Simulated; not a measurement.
Input

```yaml
crystal:
  lattice:
    - [-2.384609741, 2.384609741, 2.384609741]
    - [2.384609741, -2.384609741, 2.384609741]
    - [2.384609741, 2.384609741, -2.384609741]
  atoms:
    - { symbol: Sr, position: [0.0, 0.0, 0.0] }
hamiltonian:
  xc: pbe
  pseudopotentials:
    kind: paw
    paw:
      Sr: "pseudopotentials/Sr.paw"
basis:
  ecutwfc: 420
  fft_grid_basis: typed
kpoints:
  mp_grid: { grid: [15, 15, 15], shift: [0, 0, 0] }
magnetization:
  spin_polarized: false
scf:
  occupations: { method: fermi_dirac, width: 0.1 }
```

Terminal output

```
Engine: dft, x86_64-unknown-linux-gnu
Pseudopotentials: kind: paw
Pseudopotential: Sr, paw, valence charge 10, recommended cutoff 420 eV (normal) 
Functional definition: PBE
  parameter kappa = 0.804
  parameter beta = 0.06672455060314922
  exchange = pbe_x(kappa = kappa, mu = beta*pi^2/3)
  correlation = pbe_c(beta = beta)
Crystal: 1 atoms, lattice volume = 54.239 Å³
Basis set: ecut = 420 eV, 1055 PW (Γ)
Bands: 9, of which v1, the nominal top of the filled ones, is band 5 counted from 1 (4 counted from 0)
Symmetry: 48 space group operations
Space group: Im-3m (ITA 229), of the structure as read, at distance tolerance 3.8e-5 Å
k-points: 120 of 3375
Non-local potential: Sr, projectors of the file, l = 0: 3, l = 1: 2, l = 2: 2
PAW form: soft (Blöchl's): semilocal exchange-correlation on the pseudo side does not see the compensation charge
PAW one-centre angular grid: Sr, 110 points (default); XC on 64 Gauss nodes
Initial density: superposition of atomic densities (neutral atoms: chi_scale 0, normalization atom), corrected by the library's trained network
Initial wavefunctions: pseudopotential atomic-orbital guess
Functional: x = pbe(κ = 0.804, μ = 0.2195149727645171), c = pbe(β = 0.06672455060314922)
SCF iter   1: F=—  HF=-3544.235299 eV  |F-HF|=—  |Δ(HF+E_count)|=         —  Δρ=8.60e-4  dr2=3.37e-4  ethr=1.77e-3  ⟨swp⟩=6.7  Hψ=9461  notcnv=0
SCF iter   2: F=—  HF=-3544.235830 eV  |F-HF|=—  |Δ(HF+E_count)|=   5.32e-4  Δρ=4.64e-4  dr2=1.22e-4  ethr=3.37e-6  ⟨swp⟩=3.2  Hψ=3087  notcnv=0
SCF iter   3: F=—  HF=-3544.235933 eV  |F-HF|=—  |Δ(HF+E_count)|=   1.02e-4  Δρ=1.46e-4  dr2=1.35e-5  ethr=1.22e-6  ⟨swp⟩=2.9  Hψ=1577  notcnv=0
SCF iter   4: F=—  HF=-3544.235936 eV  |F-HF|=—  |Δ(HF+E_count)|=   3.89e-6  Δρ=4.21e-5  dr2=1.29e-6  ethr=1.35e-7  ⟨swp⟩=2.0  Hψ=1210  notcnv=0
iter 5 did not close the SCF: its close was put off for the readings that it lacked (scf_convergence_deferred on its scf_iter line)
SCF iter   5: F=-3544.235937 eV  HF=-3544.235937 eV  |F-HF|=3.40e-9  |Δ(HF+E_count)|=   6.64e-8  Δρ=6.52e-6  dr2=3.59e-8  ethr=1.29e-8  ⟨swp⟩=2.0  Hψ=1215  notcnv=0
SCF iter   6: F=-3544.235937 eV  HF=-3544.235937 eV  |F-HF|=1.89e-10  |Δ(HF+E_count)|=   9.29e-9  Δρ=2.13e-6  dr2=2.03e-9  ethr=3.59e-10  ⟨swp⟩=1.0  Hψ=3273  notcnv=0
SCF 1 converged in 6 iterations: F = -3544.235937 eV  dr2 = 2.03e-9
SCF converged after 6 iterations
Free energy (F): -3544.235937 eV
Harris-Foulkes:  -3544.235937 eV  (|F-HF|=1.89e-10)
Internal energy: -3544.191450 eV  (E = F + TS)
E sigma→0 (E₀):  -3544.213693 eV
Entropy (-TS):   -0.044487 eV (-44.487 meV/atom)
Fermi energy:    5.151336 eV
--- Per-component energies (eV) ---
  E_band       = -135.047086
  E_kinetic    = 241.631476
  E_local      = -766.982738  (includes V_loc(G=0)·N_el)
  E_nonlocal   = 202.783077
  E_hartree    = 193.780953
  E_xc         = -171.301410
  E_vxc        = -159.350366  (∫ρ·V_xc dr)
  E_paw        = -2694.708175  (= ΣΔE_a)
  E_vpaw       = -40.691138  (= ΣTr[D̂ρ^β])
  E_aug_tail   = -0.000001  (compensation charges beyond the density's cutoff)
  E_ewald      = -549.394630
  E_smearing   = -0.044487  (= −TS)
  E_closure    = 0.000000  (closes the sum)
  Σ components = -3544.235937   (vs F -3544.235937, Δ=0.00e0)
```

Run time: the run behind this needed 3.5 s of wall time on one thread (processor not recorded). The program was a development build.
